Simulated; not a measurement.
TePt: the change of pressure with volume scale

Periodic Kohn-Sham DFT of a crystal at fixed atoms, scaled to volume_scale times the given cell; pressure positive in compression, energy less spherical unpolarised free atoms, largest_vzz the field gradient of largest size among the nuclei. The results are calculated, by an electronic-structure code.

The cell before it is scaled or strained (space group F-43m, No. 216):
```
cell vectors (Å)
   0.0000     3.0156     3.0156
   3.0156     0.0000     3.0156
   3.0156     3.0156     0.0000
atoms (fractions of the cell vectors)
Pt  0.00000  0.00000  0.00000
Te  0.25000  0.25000  0.25000
```

Settings of every row: method frozen-core PAW; functional PBE; relativity scalar; k mesh 9x9x9; filling fermi-dirac; smearing width 0.05 eV; wave cutoff 420 eV; paw set soft_2.

Atom start moment: 0 on all atoms.

Limits: no spin-orbit coupling on heavy atoms; the cell comes from a prototype or a list of computed structures and needn't be the stable phase.

| row | volume scale | V (Å³/atom) | pressure (GPa) |
| --- | --- | --- | --- |
| 1 | 0.9405 | 25.792 | 6.119 |
| 2 | 0.98 | 26.875 | 1.797 |
| 3 | 1 | 27.424 | ? |
| 4 | 1.02 | 27.972 | -1.585 |
| 5 | 1.06 | 29.069 | -4.196 |

Question: what pressure should row 3 give?

Worked fit of pressure. Take u = (V_r/V)^(2/3) − 1 with V_r = 27.424 Å³ an atom, which is twice the finite (Eulerian) strain; such expansions in the strain, on which the Birch-Murnaghan equation of state is built, carry the rest volume and the bulk modulus. The shown rows have u = 0.04175, 0.01357, -0.0131, -0.03809. Least squares give pressure = −0.0061 + 127.419 × u + 460.11 × u² GPa; a straight line predicts inner rows, each left out in turn, worse (root mean square 0.47 against 0.025 GPa). The rows lie off it by 0.003, -0.011, 0.011, -0.004 (root mean square 0.0082 GPa). The pressure vanishes at u = 0.0000, or V = 27.42 Å³ an atom, and there the bulk modulus at fixed shape and fractions is B = −V dP/dV = (2/3)(1 + u) dP/du = 85 GPa. The withheld row has u = 0, so the fit gives −0.0061 + 127.419 × (0) + 460.11 × (0)² = -0.006 GPa.

The calculation gave -0.004 GPa. The fit lies 0.002 GPa (50 % of the value, 0.019 % of the column's range) below it; its largest miss of a shown row is 0.011 GPa.

Cost: 5 timed runs behind this (inputs of 2 atoms) took 4.7 to 21 s of wall time each (median 6.5 s), on one thread (processor not recorded). The program was a development build.
